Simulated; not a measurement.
System: GdAlPd (parent space group No. 189, strained and rattled), 9 atoms in the cell.

The calculation used PBE, plane waves, PAW datasets (generated hard set) (development build).

Cutoff 700 eV; k-mesh 3×2×2 Γ-centred; Fermi–Dirac smearing of 0.15 eV; starting moments Gd1 7, Gd2 -7, Gd3 7 μB; no spin–orbit coupling.

```xyz
9
Lattice="0.0261 0.0023 4.0562 6.8208 0.0671 0.0443 -3.3524 5.9644 -0.0188" Properties=species:S:1:pos:R:3 pbc="T T T"
Gd    0.2249    2.9092    1.5626
Gd    3.5547    1.9344    1.7447
Gd    2.7902    5.4534    1.6458
Al   -1.9635    4.0517    3.7371
Al    0.4302    5.4485    3.6854
Al    1.4017    0.9151    3.7048
Pd    2.2430    3.4362    3.6682
Pd    5.6166    1.4843    3.6754
Pd   -1.1926    5.4381    1.5501
```

Forces on the other atoms:

```csv
atom,Fx (eV/Å),Fy (eV/Å),Fz (eV/Å)
Gd1,-0.144,0.105,0.602
Gd2,0.767,0.439,-0.545
Gd3,-0.261,0.099,0.139
Al4,-0.288,-0.619,-0.895
Al6,-0.259,-0.234,-0.541
Pd8,-0.180,0.078,0.183
Pd9,0.103,0.028,1.370
```

What forces (eV/Å) act on Al5 and Pd7, and what is the pressure?

Al5: (0.317, -0.151, -0.439); Pd7: (-0.055, 0.255, 0.126). The pressure is 12.40 GPa.

The stress includes the program's correction for the finite plane-wave basis.

The k-mesh is coarse, so these values belong to this mesh and can lie far from the converged ones. With an open f shell the self-consistent state may not be the lowest one.
